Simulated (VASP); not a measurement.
Write the native input for VASP 6.6.1 that does the following.

* Task: single point
* Functional: PBE
* Dispersion: D4
* Potentials or basis: VASP PAW PBE potentials, release 64 (Si, C)
* Cutoff: 520 eV
* k mesh: 6 × 6 × 1
* Occupations: gaussian, width 0.04 eV
* Spin: no spin polarisation
* Dipole correction: yes
* Further INCAR settings: ALGO = Fast; EDIFF = 1e-07; NBANDS = 26

The structure of SiC lies in POSCAR:

```
SiC
1.0
    0.0000000000      6.2572776122      0.0000000000
   -5.4189613707     -3.1286388061      0.0000000000
    0.0000000000      0.0000000000     21.0800000000
Si C
4 4
Direct
    0.1666666667      0.3333333333      0.6463149691
    0.1657415620      0.8324537319      0.6463086075
    0.6660652315      0.3330521174      0.6470879970
    0.6657935131      0.8333781373      0.6463178207
    0.3327463020      0.1656147816      0.6473873806
    0.3327371587      0.6663914448      0.6468200765
    0.8335071697      0.1671756681      0.6473987912
    0.8319436256      0.6663675450      0.6473914468
```

The cell was built by a generator and needn't be a form met in nature.

One way to write it, as run:

INCAR

```
SYSTEM = SiC
ALGO = Fast ; DIPOL = 0.5 0.5 0.647
EDIFF = 1E-7 ; ENCUT = 520
GGA = PE ; IDIPOL = 3
ISIF = 2 ; ISMEAR = 0
IVDW = 13 ; LASPH = .True.
LCHARG = .False. ; LDIPOL = .True.
LREAL = .False. ; LWAVE = .False.
NBANDS = 26 ; NELM = 100
PREC = Accurate ; SIGMA = 0.04
```

KPOINTS

```
k-points
0
Gamma
  6 6 1
  0 0 0
```

Potentials or basis: VASP PAW PBE potentials, release 64 (Si, C).

The run is started by

```bash
$ cat potpaw_PBE.64/Si/POTCAR potpaw_PBE.64/C/POTCAR > POTCAR
$ mpirun -np 1 vasp_std > vasp.out
```

It gave:

* Largest force: 0.140 eV/Å
* Band gap on the k mesh: 2.45 eV
* Dispersion energy per atom: -0.164 eV

Run time: 11 min on 1 thread of Intel(R) Xeon(R) Platinum 8375C CPU @ 2.90GHz (Ice Lake), on a shared host, peak memory 0.92 GiB.
